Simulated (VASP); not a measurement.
**MgSe: single point with PBE**

MgSe:

```xyz
2
Lattice="0.0000 2.7363 2.7363 2.6982 0.0000 2.7363 2.6982 2.7363 0.0000" Properties=species:S:1:pos:R:3 pbc="T T T"
Mg    0.0000    0.0000    0.0000
Se    2.6982    2.7363    2.7363
```

The cell was built by a generator and needn't be a form met in nature.

The cell isn't the ideal one: uniaxial_x strain -1.4%.

```
Program             : VASP 6.6.1
Task                : single point
Functional          : PBE
Potentials or basis : VASP PAW PBE potentials, release 64 (Mg, Se)
Cutoff              : 520 eV
k mesh              : 8 × 8 × 8
Occupations         : fermi-dirac, width 0.02 eV
Spin                : no spin polarisation
```

The pressure is 2.1 GPa and the band gap on the k mesh is 1.74 eV, indirect (least direct gap 2.59 eV).

Stress tensor (GPa, compression positive):
```
3.00 0.00 0.00
0.00 1.63 0.00
0.00 0.00 1.63
```

Levels at points of the mesh, in eV from the valence-band top:
```csv
k point,band 1,band 2,band 3,band 4,band 5,band 6,band 7,band 8,band 9
"(0.00, 0.00, 0.00)",-12.98,-0.07,0.00,0.00,2.59,7.34,7.34,7.48,9.84
"(0.50, 0.00, 0.00)",-11.85,-4.99,-0.63,-0.59,3.80,6.01,6.15,8.62,11.44
"(0.50, 0.50, 0.00)",-11.55,-4.31,-1.86,-1.73,1.81,3.95,11.70,12.00,12.42
"(0.00, 0.50, 0.50)",-11.50,-4.29,-1.86,-1.86,1.74,3.90,11.84,12.13,12.13
```

It took 38 s on 1 thread of Intel(R) Xeon(R) Platinum 8375C CPU @ 2.90GHz (Ice Lake), on a shared host, peak memory 0.18 GiB.

A k mesh can miss the band edges.
